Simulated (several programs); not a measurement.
Many methods on one cell: TiOTe (Janus 1T monolayer)

A free-standing Janus 1T monolayer of TiOTe, relaxed with r2SCAN in the unnamed code, was computed with several methods. In-plane lattice: a = 3.326 Å, b = 3.326 Å, γ = 120.0°; thickness between the outer nuclei 2.64 Å. Around Ti lie 3 O at 2.02 Å and 3 Te at 2.77 Å; around O lie 3 Ti at 2.02 Å; around Te lie 3 Ti at 2.77 Å. Simulation only: spin-unpolarised, and no claim that this is the phase found in nature.

```yaml
crystal:
  lattice:
    - [3.32596, 0.00000, 0.00000]
    - [-1.66298, 2.88037, 0.00000]
    - [0.00000, 0.00000, 29.99687]
  atoms:
    - { symbol: Ti, position: [0.00000, 0.00000, 0.31514] }
    - { symbol: O, position: [0.33333, 0.66667, 0.33647] }
    - { symbol: Te, position: [0.66667, 0.33333, 0.24848] }
```
The sheet repeats along a and b alone.

Gaps and times are for a single point on this cell. Times are rough, from shared hosts (Arm Neoverse N1; Arm Neoverse V1), and each method has its own mesh and cell size. PM6 (MOPAC), PM7 (MOPAC), GFN1-xTB (tblite), GFN2-xTB (tblite) treat a cluster of cells at its zone centre, which samples few k points: where these miss a band edge, the gap comes out too large for that reason alone. Gaps from k meshes are read at a limited set of points (mesh, symmetry points, PBE's band edges), so each method's own least gap may be somewhat smaller. xTB and the PM methods were fitted mostly to molecules, and can miss a solid's gap by electronvolts. Minimal bases can be far off for gaps. Times of the plane-wave rungs are withheld (a dash), since they come from other jobs, hosts and meshes; the meshes of hybrids and Hartree-Fock don't converge their gaps to the digits shown. d marks a direct gap, i an indirect one (no mark: not told apart), a dash a value that wasn't computed or didn't pass its checks.

```json
{"method": "GFN1-xTB (tblite)", "kind": "tight binding", "gap (eV)": "0.03", "atoms computed": "cluster", "processor time": "–"}
{"method": "GFN2-xTB (tblite)", "kind": "tight binding", "gap (eV)": "0.03", "atoms computed": "cluster", "processor time": "–"}
{"method": "PM7 (MOPAC)", "kind": "semi-empirical", "gap (eV)": "5.29", "atoms computed": "cluster", "processor time": "–"}
{"method": "light PBE (260 eV, its own mesh)", "kind": "light plane-wave", "gap (eV)": "overlap 0.09", "atoms computed": "3", "processor time": "4.5 s"}
{"method": "PM6 (MOPAC)", "kind": "semi-empirical", "gap (eV)": "3.78", "atoms computed": "cluster", "processor time": "–"}
{"method": "PBE/single zeta (GPAW)", "kind": "small basis", "gap (eV)": "overlap 0.06", "atoms computed": "3", "processor time": "–"}
{"method": "PBE", "kind": "semilocal", "gap (eV)": "overlap 0.11", "atoms computed": "3", "processor time": "–"}
{"method": "LDA", "kind": "semilocal", "gap (eV)": "overlap 0.15", "atoms computed": "3", "processor time": "–"}
{"method": "r2SCAN", "kind": "semilocal", "gap (eV)": "overlap 0.02", "atoms computed": "3", "processor time": "–"}
{"method": "PBE+SOC", "kind": "semilocal", "gap (eV)": "overlap 0.14", "atoms computed": "3", "processor time": "–"}
{"method": "PBE0", "kind": "hybrid", "gap (eV)": "1.04 i", "atoms computed": "3", "processor time": "–"}
{"method": "HSE06", "kind": "hybrid", "gap (eV)": "0.39 i", "atoms computed": "3", "processor time": "–"}
```

Against HSE06 (0.39 eV) and with closed or daggered gaps left aside, the nearest gap at the points sampled is that of GFN2-xTB (tblite) (-0.36 eV) and the farthest that of PM7 (MOPAC) (+4.90 eV). HSE06 is only a yardstick of convenience, and nearness to it can be luck.

With PBE and r2SCAN the bands overlap or touch, or nearly. Semilocal functionals can close a real gap, so this doesn't show a metal; small gaps of other methods may in turn close between the points read or with spin-orbit coupling, and the solid may be a semimetal.

Only the rows marked +SOC include spin-orbit coupling.
